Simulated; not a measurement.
# AlCl2, a known structure type with other elements, at an estimated volume

```
CELL_PARAMETERS angstrom
6.88474 0.00000 0.00000
0.18716 6.70057 0.00000
-1.97260 -0.44837 6.24019
ATOMIC_POSITIONS crystal
Cl 0.30100 0.21800 0.16400
Cl 0.69900 0.78200 0.83600
Al 0.09540 0.23600 0.38110
Al 0.90460 0.76400 0.61890
Cl 0.82300 0.27200 0.10100
Cl 0.17700 0.72800 0.89900
Cl 0.37200 0.19200 0.66800
Cl 0.62800 0.80800 0.33200
Cl 0.89600 0.25600 0.58800
Cl 0.10400 0.74400 0.41200
Al 0.47090 0.50790 0.26190
Al 0.52910 0.49210 0.73810
```

Level: r2SCAN, no spin polarisation; 500 eV; 3×3×3 (shifted by 0.5, 0, 0 steps) mesh; cold occupations (width 0.1807 eV); the program, fixed geometry.

Problem. What does the stress say?

Solution. The pressure is 1.8 GPa (compression positive), so with the atoms held at these fractions the cell would first expand; the forces are large, so a full relaxation may end otherwise. The principal stresses -2.8, 0.9, 7.4 GPa differ, so its shape would change too.

Problem. Is it stable against the elements?

Solution. -0.95 eV an atom against the elements' usual phases (free molecules for gases, crystals otherwise, with no correction for O₂ or N₂), so it is bound against them; other compounds may still compete. Relaxing would lower it.

Problem. Which atom feels the largest force, and which way?

Solution. The largest is on Cl7 (and as large on other atoms): 1.56 eV/Å, components (-0.81, -1.31, -0.28). It makes 175° with the line to a nearest neighbour, Al12 at 2.26 Å, pointing away from it.

Problem. Is there a gap?

Solution. Counting bands on this mesh leaves a gap of 0.15 eV, but it is narrow, so a finer mesh and a narrower smearing would have to settle it.

Origin: a known structure type with other elements, at an estimated volume, so it need not be a known compound. Caveats: the k mesh is coarse if the cell is a metal; atoms or cell far from equilibrium; wide smearing; the gap is not wide against the smearing.

The run behind this (12 atoms in its input) took 48 s of wall time on one thread (processor not recorded). The program was a development build.
